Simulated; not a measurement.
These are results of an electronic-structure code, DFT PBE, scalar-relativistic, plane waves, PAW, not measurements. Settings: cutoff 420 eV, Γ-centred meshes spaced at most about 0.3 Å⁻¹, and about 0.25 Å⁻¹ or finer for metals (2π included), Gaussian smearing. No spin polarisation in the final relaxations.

These are static total energies at zero pressure. All come from trial cells, and lower structures may exist.

Question: These unrelaxed guesses for BiS2 are each relaxed within their symmetry. Order them by the energy at which they end, lowest first.
A.

```
Bi S
1.0
     0.00000    3.88405    5.50178
     3.66145    0.00000    5.50178
     3.66145    3.88405    0.00000
Bi S
2 4
Cartesian
  3.6614 3.8840 1.7240
  3.6614 3.8840 9.2795
  5.4922 5.8261 9.9131
  5.4922 5.8261 6.5922
  1.8307 1.9420 1.0905
  1.8307 1.9420 4.4113
```

B.

```
Bi S
1.0
    -3.83689    3.83689    3.26178
     3.83689   -3.83689    3.26178
     3.83689    3.83689   -3.26178
Bi S
2 4
Cartesian
  0.0000 3.8369 1.6309
  0.0000 0.0000 0.0000
  0.0000 1.9184 4.0772
  3.8369 1.9184 0.8154
  1.9184 0.0000 2.4463
  1.9184 3.8369 -0.8154
```

C.

```
Bi S
1.0
     4.51092    0.00000    0.00000
     0.00000    4.51092    0.00000
     0.00000    0.00000    8.73156
Bi S
2 4
Direct
  0.00000 0.00000 0.00000
  0.50000 0.50000 0.50000
  0.35541 0.35541 0.00000
  0.64459 0.64459 0.00000
  0.14459 0.85541 0.50000
  0.85541 0.14459 0.50000
```

Answer: A (ends in I4/mmm, 0 meV/atom), C (ends in P4_2/mnm, rutile type, 36 meV/atom), B (ends in I4_1/amd, 0.39 eV/atom).

No dispersion correction is applied, so the spacing and binding between layers, chains or molecules are poorly described (I4/mmm), and this can change margins and order among such cells. These runs have no spin–orbit coupling, which can matter for Bi. Cells relaxed within their symmetry can be saddle points. Some types were kept out of the candidates beforehand, so the set may lack a known form.

Timing: 3 of the runs behind this (PBE cell relaxation; inputs of 6 atoms) needed 65 s to 3.6 min of wall time each, on one thread of Intel Xeon at 2.7 GHz. Launch command: `dft run input.yaml --threads 1 --pin off --max-ram 2560MiB --backend cpu --events-out ev --progress --plain --runs-dir out`. The hosts were shared with other jobs. The program was a development build.
